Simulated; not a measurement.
## CrN under changes of volume

One of the cells (10.267 Å³/atom); the others are scaled copies at fixed shape and fractional positions:

```
Cr N
1.0
     2.89625    0.00000    0.00000
    -1.44812    2.50822    0.00000
     0.00000    0.00000    2.82659
Cr N
1 1
Cartesian
  0.0000 0.0000 0.0000
  1.4481 0.8361 1.4133
```

The cell comes from a database or a generator and needn't be the stable form of this composition.

| Item | Value |
| --- | --- |
| Program | unnamed code |
| Functional | PBE |
| Potentials or basis | built-in PAW |
| Cutoff | 420 eV (not typed: the program's choice for these potentials) |
| k mesh | 11 × 11 × 9 |
| Occupations | fermi-dirac, width 0.05 eV |
| Spin | collinear spin, ferromagnetic start |
| Starting moments | [3.0, 0.0] μB |

```csv
volume (Å³/atom),energy over the lowest point (meV/atom),pressure (GPa),moment (μB per cell)
9.651,0.00,-42.8,0.34
9.856,56.21,-44.8,0.54
10.061,114.75,-46.5,0.68
10.267,175.42,-48.0,0.77
10.472,237.94,-49.2,0.84
10.677,301.83,-50.2,0.89
10.883,?,?,?
```

Task: What does the run at 10.883 Å³/atom give?

Result: Energy over the lowest point 366.85 meV/atom; pressure -51.2 GPa; moment 0.93 μB per cell.

Worked out: A Birch-Murnaghan fit of order 3 (a polynomial in V^(-2/3)) to the other rows has no minimum within the range. It gives 367.61 meV/atom at 10.883 Å³/atom, against the run's 366.85, and -dE/dV = -51.7 GPa, against -51.2. A parabola through the other rows of the moment, of slope -0.108 μB per Å³/atom there, extrapolates to 0.88 μB, against the run's 0.93.

Energies are extrapolated to zero smearing.

Caveats: a cell with one magnetic atom can't hold antiferromagnetic order, which such compounds often take (some runs).

Timing: 7 timed runs behind this (PBE single point; inputs of 2 atoms) needed 4.8 to 12 s of wall time each (median 5.2 s), on one thread of Intel Xeon at 2.3 GHz. Launch command: `dft run input.yaml --threads 1 --pin off --max-ram 3584MiB --backend cpu --events-out ev --progress --plain --runs-dir out`. The hosts were shared, and the program was a development build.
